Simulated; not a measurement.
An input:

```yaml
crystal:
  lattice:
    - [0.0, 2.2615917106, 2.2615917106]
    - [2.2615917106, 0.0, 2.2615917106]
    - [2.2615917106, 2.2615917106, 0.0]
  atoms:
    - { symbol: Mn, position: [0.0, 0.0, 0.0], spin: 1.393, spin_axis: [0, 0, 1] }
    - { symbol: Mn, position: [0.5, 0.5, 0.5], spin: -1.393, spin_axis: [0, 0, 1] }
hamiltonian:
  xc: lda
  pseudopotentials:
    kind: paw_fr
    paw:
      Mn: "pseudopotentials/Mn.paw"
basis:
  ecutwfc: 420
  fft_grid_basis: typed
kpoints:
  mp_grid: { grid: [12, 12, 12], shift: [0, 0, 0] }
magnetization:
  noncollinear: true
  spin_orbit: true
scf:
  occupations: { method: fermi_dirac, width: 0.05 }
```

Terminal output

```
Warning: the record states the generating functional pbe (its physics header spells it `PBE`), which answers neither for hamiltonian.xc's functional nor for the lda family's — results may be inconsistent (PPs are generated against a specific XC)
Engine: dft, x86_64-unknown-linux-gnu
Pseudopotentials: kind: paw_fr
Pseudopotential: Mn, paw_fr, valence charge 15, recommended cutoff 420 eV (normal) 
Functional definition: SPW92
  exchange = slater_x
  correlation = pw_c
Crystal: 2 atoms, lattice volume = 23.135 Å³
Basis set: ecut = 420 eV, 459 PW (Γ)
Bands: 38, of which v1, the nominal top of the filled ones, is band 30 counted from 1 (29 counted from 0)
Symmetry: 16 space group operations + 16 with time reversal
Magnetic group: BNS 140.550 (UNI 1210), of the structure as read, at distance tolerance 2.8e-5 Å
k-points: 163 of 1728
Projection manifold: j_resolved (fully-relativistic pseudo-atomic orbitals)
Non-local potential: Mn, projectors of the file, l = 0: 3, l = 1: 4, l = 2: 6, l = 3: 2
PAW form: soft (Blöchl's): semilocal exchange-correlation on the pseudo side does not see the compensation charge
PAW frozen core: Mn, regenerated for the run's functional, and the local potential with it (the file was generated under x = pbe(κ = 0.804, μ = 0.2195149727645171), c = pbe(β = 0.06672455060314922))
PAW one-centre angular grid: Mn, 590 points (default); XC on 64 Gauss nodes
Initial density: superposition of atomic densities (chi_scale 0.1, normalization cell)
Starting moments: Σ|m| = 2.786 μB on 2 of 2 sites
Initial wavefunctions: pseudopotential atomic-orbital guess
Functional: x = slater, c = lda
iter 1 solved again at ethr=2.47e-3 eV; its pass at ethr=3.10e-3 eV (dr2=7.41e-1 eV) is discarded
SCF iter   1: F=—  HF=-7681.386931 eV  |F-HF|=—  |Δ(HF+E_count)|=         —  Δρ=8.51e-2  dr2=7.46e-1  dr2_m=5.43e-2  ethr=2.47e-3  |M|=3.86e-16 ∫|m|=2.47e0 μB  |m|>n=0.0e0 m-floor=1.2e-1 τ_xc=0.0e0  β_m=1.00  ⟨swp⟩=1.0  Hψ=37136  notcnv=0
spin=Noncollinear: Kerker preconditioning applied to the charge; magnetization (m_x, m_y, m_z) channels mix plain (no charge-response kernel on spin).
SCF iter   2: F=—  HF=-7681.248493 eV  |F-HF|=—  |Δ(HF+E_count)|=   1.38e-1  Δρ=4.55e-2  dr2=1.61e-1  dr2_m=1.15e-2  ethr=2.47e-3  |M|=4.41e-16 ∫|m|=2.60e0 μB  |m|>n=0.0e0 m-floor=5.1e-3 τ_xc=5.0e-20  β_m=1.00  ⟨swp⟩=2.2  Hψ=9616  notcnv=0
SCF iter   3: F=—  HF=-7681.182355 eV  |F-HF|=—  |Δ(HF+E_count)|=   6.61e-2  Δρ=2.08e-2  dr2=3.13e-2  dr2_m=5.22e-3  ethr=5.38e-4  |M|=1.50e-16 ∫|m|=2.69e0 μB  |m|>n=0.0e0 m-floor=5.1e-3 τ_xc=7.5e-20  β_m=1.00  ⟨swp⟩=2.2  Hψ=10831  notcnv=0  defer=44
SCF iter   4: F=—  HF=-7681.179584 eV  |F-HF|=—  |Δ(HF+E_count)|=   2.77e-3  Δρ=4.29e-3  dr2=2.23e-3  dr2_m=9.78e-4  ethr=1.04e-4  |M|=3.24e-16 ∫|m|=2.73e0 μB  |m|>n=0.0e0 m-floor=5.1e-3 τ_xc=9.3e-20  β_m=1.00  ⟨swp⟩=2.7  Hψ=12859  notcnv=0  defer=44
SCF iter   5: F=—  HF=-7681.184015 eV  |F-HF|=—  |Δ(HF+E_count)|=   4.43e-3  Δρ=3.62e-3  dr2=1.28e-3  dr2_m=6.94e-4  ethr=7.44e-6  |M|=1.28e-16 ∫|m|=2.76e0 μB  |m|>n=0.0e0 m-floor=5.1e-3 τ_xc=9.8e-20  β_m=0.30  ⟨swp⟩=1.0  Hψ=6164  notcnv=0  defer=44
Mixer restart at iter 5: flushing history
spin-set hold released at iteration 5 (site moments contracting): the magnetisation degrees of freedom join the quasi-Newton model from the next iteration; the mixer history was flushed
SCF iter   6: F=—  HF=-7681.188565 eV  |F-HF|=—  |Δ(HF+E_count)|=   4.55e-3  Δρ=5.03e-3  dr2=1.01e-3  dr2_m=1.34e-3  ethr=4.26e-6  |M|=1.55e-16 ∫|m|=2.78e0 μB  |m|>n=0.0e0 m-floor=5.1e-3 τ_xc=9.4e-20  β_m=0.61  ⟨swp⟩=2.6  Hψ=8478  notcnv=0  defer=44
SCF iter   7: F=—  HF=-7681.194803 eV  |F-HF|=—  |Δ(HF+E_count)|=   6.24e-3  Δρ=6.21e-3  dr2=3.23e-4  dr2_m=2.04e-3  ethr=3.35e-6  |M|=7.43e-17 ∫|m|=2.87e0 μB  |m|>n=0.0e0 m-floor=5.1e-3 τ_xc=9.1e-20  β_m=0.82  ⟨swp⟩=2.0  Hψ=12302  notcnv=0  defer=44
SCF iter   8: F=—  HF=-7681.195573 eV  |F-HF|=—  |Δ(HF+E_count)|=   7.70e-4  Δρ=5.35e-3  dr2=3.72e-4  dr2_m=1.52e-3  ethr=1.08e-6  |M|=2.02e-16 ∫|m|=2.91e0 μB  |m|>n=0.0e0 m-floor=5.1e-3 τ_xc=9.4e-20  β_m=0.42  ⟨swp⟩=2.0  Hψ=11671  notcnv=0  defer=44
SCF iter   9: F=—  HF=-7681.195993 eV  |F-HF|=—  |Δ(HF+E_count)|=   4.20e-4  Δρ=2.57e-3  dr2=1.31e-5  dr2_m=3.49e-4  ethr=1.08e-6  |M|=4.22e-16 ∫|m|=2.96e0 μB  |m|>n=0.0e0 m-floor=5.1e-3 τ_xc=1.0e-19  β_m=0.96  ⟨swp⟩=2.1  Hψ=11074  notcnv=0  defer=44
SCF iter  10: F=—  HF=-7681.196263 eV  |F-HF|=—  |Δ(HF+E_count)|=   2.70e-4  Δρ=6.13e-4  dr2=4.66e-5  dr2_m=7.72e-7  ethr=4.37e-8  |M|=2.33e-16 ∫|m|=3.02e0 μB  |m|>n=0.0e0 m-floor=5.1e-3 τ_xc=1.0e-19  β_m=0.98  ⟨swp⟩=2.7  Hψ=12720  notcnv=0  defer=44
SCF iter  11: F=—  HF=-7681.196253 eV  |F-HF|=—  |Δ(HF+E_count)|=   9.73e-6  Δρ=1.01e-4  dr2=1.60e-6  dr2_m=6.17e-8  ethr=4.37e-8  |M|=1.03e-16 ∫|m|=3.02e0 μB  |m|>n=0.0e0 m-floor=5.1e-3 τ_xc=1.0e-19  β_m=0.99  ⟨swp⟩=2.0  Hψ=11068  notcnv=0  defer=44
SCF iter  12: F=—  HF=-7681.196253 eV  |F-HF|=—  |Δ(HF+E_count)|=   7.03e-8  Δρ=4.31e-5  dr2=3.31e-7  dr2_m=4.34e-10  ethr=5.33e-9  |M|=8.62e-17 ∫|m|=3.02e0 μB  |m|>n=0.0e0 m-floor=5.1e-3 τ_xc=1.0e-19  β_m=0.99  ⟨swp⟩=1.9  Hψ=6806  notcnv=0  defer=44
SCF iter  13: F=-7681.196253 eV  HF=-7681.196253 eV  |F-HF|=5.07e-10  |Δ(HF+E_count)|=   8.28e-8  Δρ=7.03e-6  dr2=1.34e-9  dr2_m=2.62e-9  ethr=3.33e-10  |M|=4.16e-17 ∫|m|=3.02e0 μB  |m|>n=0.0e0 m-floor=5.1e-3 τ_xc=9.9e-20  ⟨swp⟩=3.0  Hψ=13848  notcnv=0
SCF 1 converged in 13 iterations: F = -7681.196253 eV  dr2 = 1.34e-9
SCF converged after 13 iterations
Magnetization: |M| = 0.0000 μB,  M = (-0.0000, -0.0000, -0.0000) μB
Absolute magnetization: 3.0198 μB (∫|m|, with the PAW one-centre terms)
  site 0: m = (-0.0000, -0.0000, +1.4040) μB, |m| = 1.4040 μB  (R = 0.93 Å)
  site 1: m = (+0.0000, +0.0000, -1.4040) μB, |m| = 1.4040 μB  (R = 0.93 Å)
Free energy (F): -7681.196253 eV
Harris-Foulkes:  -7681.196253 eV  (|F-HF|=5.07e-10)
Internal energy: -7681.178825 eV  (E = F + TS)
E sigma→0 (E₀):  -7681.187539 eV
Entropy (-TS):   -0.017428 eV (-8.714 meV/atom)
Fermi energy:    18.776195 eV
--- Per-component energies (eV) ---
  E_band       = -363.164333
  E_kinetic    = 620.928705
  E_local      = -3447.456914  (includes V_loc(G=0)·N_el)
  E_nonlocal   = 490.463875
  E_hartree    = 1432.377048
  E_xc         = -229.437136
  E_vxc        = -295.340379  (∫ρ·V_xc dr)
  E_paw        = -2484.158314  (= ΣΔE_a)
  E_vpaw       = -596.512649  (= ΣTr[D̂ρ^β])
  E_aug_tail   = -0.000019  (compensation charges beyond the density's cutoff)
  E_ewald      = -4064.667140
  E_core_change = 0.771069  (= ΣΔE_core)
  E_smearing   = -0.017428  (= −TS)
  E_closure    = 0.000000  (closes the sum)
  Σ components = -7681.196253   (vs F -7681.196253, Δ=0.00e0)
```

The run behind this (2 atoms in its input) took 30 s of wall time on 2 threads (processor not recorded). The program was a development build.
